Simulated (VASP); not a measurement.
Crystal: CuF2.

```
Cu F
1.0
     2.59395   -1.59014    0.00000
     2.59395    1.59014    0.00000
    -0.00255    0.00000    3.65801
Cu F
1 2
Direct
  0.00000 0.00000 0.00000
  0.68790 0.68790 0.28890
  0.31210 0.31210 0.71110
```

The cell comes from a database or a generator and needn't be the stable form of this composition.

Base run:

* Program: VASP 6.6.1
* Functional: PBEsol
* Potentials or basis: VASP PAW PBE potentials, release 64 (Cu, F)
* Cutoff: 520 eV
* k mesh: 7 × 7 × 5
* Occupations: gaussian, width 0.05 eV
* Spin: non-collinear spin, random start
* Starting moments: [[0.021, 0.29, -0.176], [0.0, -0.0, 0.0], [-0.0, -0.0, -0.0]] μB
* Hubbard terms: Cu d U = 8 eV

Its results: band gap on the k mesh 3.03 eV, indirect (least direct gap 3.35 eV); pressure -1.8 GPa; largest force 2.105 eV/Å.

Q: The run is repeated on the same cell with these changes: spin from non-collinear spin, random start to no spin polarisation; further incar settings from ALGO = Normal; EDIFF = 1e-06; NBANDS = 38 to ALGO = Normal; EDIFF = 1e-06. What comes out?

A: Band gap on the k mesh none (metal or under the smearing width); pressure -2.0 GPa; largest force 1.852 eV/Å.

Caveats: the PAW data sets were made with another functional, which shifts forces and pressure a little; an odd mesh through Γ misses points on the zone boundary, where band edges often lie (some runs); a cell with one magnetic atom can't hold antiferromagnetic order, which such compounds often take (some runs); an odd number of electrons without spin polarisation forces a metal (some runs); a magnetic or distorted state may lie lower (some runs); U without spin polarisation on a metal has little footing (some runs).

Not every run made on this cell is shown here.

Run times: of two timed runs behind this (PBEsol+U single point; inputs of 3 atoms), the shorter took 14 s of wall time and the longer 20 min, on one MPI rank of Intel Xeon 6975P-C (Granite Rapids) or Intel Xeon Platinum 8175M (Skylake/Cascade Lake). Launch command of the longer: `mpirun -np 1 vasp_ncl > vasp.out`. The hosts were shared with other jobs.
